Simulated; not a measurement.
Level: r2SCAN, no spin polarisation; 500 eV; 4×4×5 (shifted by 0.5, 0.5, 0.5 steps) mesh; fermi-dirac occupations (width 0.1 eV); the program, fixed geometry.

Computed maps in the lattice plane spanned by a (left to right, 5.53 Å, 17 points from zero) and b (bottom to top, 5.53 Å, 17 points from zero), 90° apart, at height 0.000 along c. The fields are smooth PAW ones with compensation charges, not the true ones near nuclei.

Valence density. Digits on a logarithmic scale: 0 up to 0.03 e/Å³, each further digit a factor of 1.6, 9 from 1.3 e/Å³ up:
```
99977764212345799
99889986423567889
77799997534799987
55799998535899997
44689997445899996
33467876555799985
22245557997677754
11233359999545432
12345459999533321
24577767997555422
35899975556787643
46999985447999864
57999985358999975
77899974357999977
99887653246899889
99975432124677799
99975542112455799
```

**Question.** The cell is Sr2MgTaO6. Which atoms lie within 0.2 Å of this plane, and where (fractions of a and b)?

**Answer.** Ta at (0.00, 0.00), Mg at (0.50, 0.50), O at (0.22, 0.26), O at (0.78, 0.74), O at (0.27, 0.78), O at (0.73, 0.22). The whole cell:
```
CELL_PARAMETERS angstrom
-0.00145 5.53093 0.00000
5.52961 0.00000 0.00000
2.76477 2.76395 -3.93397
ATOMIC_POSITIONS crystal
Sr 0.25154 0.75150 0.49980
Sr 0.74846 0.24850 0.50020
Ta 0.00000 0.00000 0.00000
Mg 0.50000 0.50000 0.00000
O 0.23148 0.24080 0.50606
O 0.76852 0.75920 0.49394
O 0.21880 0.25862 0.01536
O 0.78120 0.74138 0.98464
O 0.26686 0.77728 0.01640
O 0.73314 0.22272 0.98360
```

Origin: a known structure type with other elements, at an estimated volume, so it need not be a known compound. Caveats: many states at the Fermi level without spin polarisation, so a magnetic state may lie lower; the k mesh is coarse if the cell is a metal.

Timing: the run behind this (10 atoms in its input) took 3.7 min of wall time on one thread (processor not recorded). The program was a development build.
